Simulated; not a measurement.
Method: DFT PBE, scalar-relativistic, plane waves, PAW. Several structures of B₃N from a search were relaxed, and the powder pattern of one of them was computed from 10° to 70° in 2θ (λ = 1.5406 Å).

Cu Kα1 powder pattern (kinematic, no thermal factors).
```
2θ (°)  relative intensity
 19.19                  62
 24.32                   3
 31.17                 100
 38.95                  15
 42.80                   4
 46.45                   4
 49.84                  10
 53.89                   3
 59.24                   4
 60.00                   4
 65.00                  10
 65.72                   4
 67.75                   3
```

**Question.** Which structure gives it?
1.

```
B N
1.0
     4.22212    0.00000    0.00000
    -2.11106    3.65646    0.00000
     0.00000    0.00000    4.62147
B N
6 2
Direct
  0.13942 0.27884 0.15699
  0.72116 0.86058 0.15699
  0.13942 0.86058 0.15699
  0.86058 0.13942 0.84301
  0.86058 0.72116 0.84301
  0.27884 0.13942 0.84301
  0.33333 0.66667 0.24136
  0.66667 0.33333 0.75864
```

2.

```
B N
1.0
     1.27526    0.73627    4.84191
    -1.27526    0.73627    4.84191
     0.00000   -1.47254    4.84191
B N
3 1
Direct
  0.98016 0.98016 0.98016
  0.38631 0.38631 0.38631
  0.50504 0.50504 0.50504
  0.87848 0.87848 0.87848
```

3.

```
B N
1.0
     3.48495    0.00000    0.00000
     0.00000    4.45466    0.00000
     0.00000    0.00000    3.46112
B N
6 2
Direct
  0.50000 0.28796 0.25000
  0.00000 0.30380 0.75000
  0.21358 0.00000 0.00000
  0.78642 0.00000 0.50000
  0.00000 0.69620 0.25000
  0.50000 0.71204 0.75000
  0.74509 0.50000 0.00000
  0.25491 0.50000 0.50000
```

**Answer.** 1. Its strongest line, at 2θ = 31.17°, has d = λ/(2 sin θ) = 2.867 Å and is the (1 0 1) reflection of the conventional P-3m1 cell with a = 4.222 Å, c = 4.621 Å. The others have their strongest lines at 42.0° (P222_1); 42.8° (R3m). In energy it lies 322 meV/atom above the lowest of those shown.

These are computed cells and needn't be stable.

Cost: 3 of the runs behind this (PBE cell relaxation; inputs of 4 to 8 atoms) took 41 s to 2.2 min of wall time each, on 1 to 4 threads of Arm Neoverse V1. Launch command of the longest: `dft run input.yaml --threads 1 --pin off --max-ram 2560MiB --backend cpu --events-out ev --progress --plain --runs-dir out`. The hosts were shared, and the program was a development build.
